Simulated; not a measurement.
Computed with DFT PBE, scalar-relativistic, plane waves, PAW. Several structures of TeMo2 from a search were relaxed, and the powder pattern of one of them was computed from 10° to 70° in 2θ (λ = 1.5406 Å).

Cu Kα1 powder pattern (kinematic, no thermal factors).
2θ (°) (relative intensity): 27.69 (7), 34.99 (100), 42.07 (15), 42.83 (50), 53.83 (7), 57.07 (23), 64.59 (4), 67.06 (14), 68.72 (13)

**Question.** Which structure gives it?
A. Space group P-3m1 (No. 164), trigonal, a = 3.225 Å, c = 6.438 Å. Te has 6 Mo at 3.01 Å and 6 Te at 3.23 Å; Mo has 3 Mo at 2.53 Å, 3 Te at 3.01 Å and 6 Mo at 3.23 Å.
B. Space group Pmn2_1 (No. 31), orthorhombic, a = 4.303 Å, b = 6.798 Å, c = 4.067 Å. Te has 9 Mo at 2.86–3.18 Å; around Mo on its first site lie 1 Mo at 2.47 Å, 2 Mo at 2.63 Å, 5 Mo at 2.84–2.97 Å, 1 Te at 2.86 Å and 3 Te at 3.04–3.18 Å; Mo on its second site has 1 Mo at 2.47 Å, 2 Mo at 2.63 Å, 1 Mo at 2.84 Å and 5 Te at 2.96–3.10 Å.
C. Space group I4/mmm (No. 139), tetragonal, a = 3.261 Å, c = 9.930 Å. Around Te lie 8 Mo at 2.86 Å, 4 Te at 3.26 Å and 2 Mo at 3.26 Å; around Mo lie 4 Mo at 2.79 Å, 4 Te at 2.86 Å, 5 Mo at 3.26–3.40 Å and 1 Te at 3.26 Å.

**Answer.** A. Its strongest line, at 2θ = 34.99°, has d = λ/(2 sin θ) = 2.562 Å and is the (1 0 1) reflection of the conventional P-3m1 cell with a = 3.225 Å, c = 6.438 Å. The others have their strongest lines at 38.7° (I4/mmm); 40.4° (Pmn2_1). In energy it lies 141 meV/atom above the lowest of those shown.

These are computed cells and needn't be stable.

Time and hardware: 3 of the runs behind this (PBE cell relaxation; inputs of 3 to 6 atoms) needed 34 s to 3 min of wall time each, on 1 to 4 threads of Arm Neoverse V1. Launch command of the longest: `dft run input.yaml --threads 1 --pin off --max-ram 2560MiB --backend cpu --events-out ev --progress --plain --runs-dir out`. The hosts were shared, and the program was a development build.
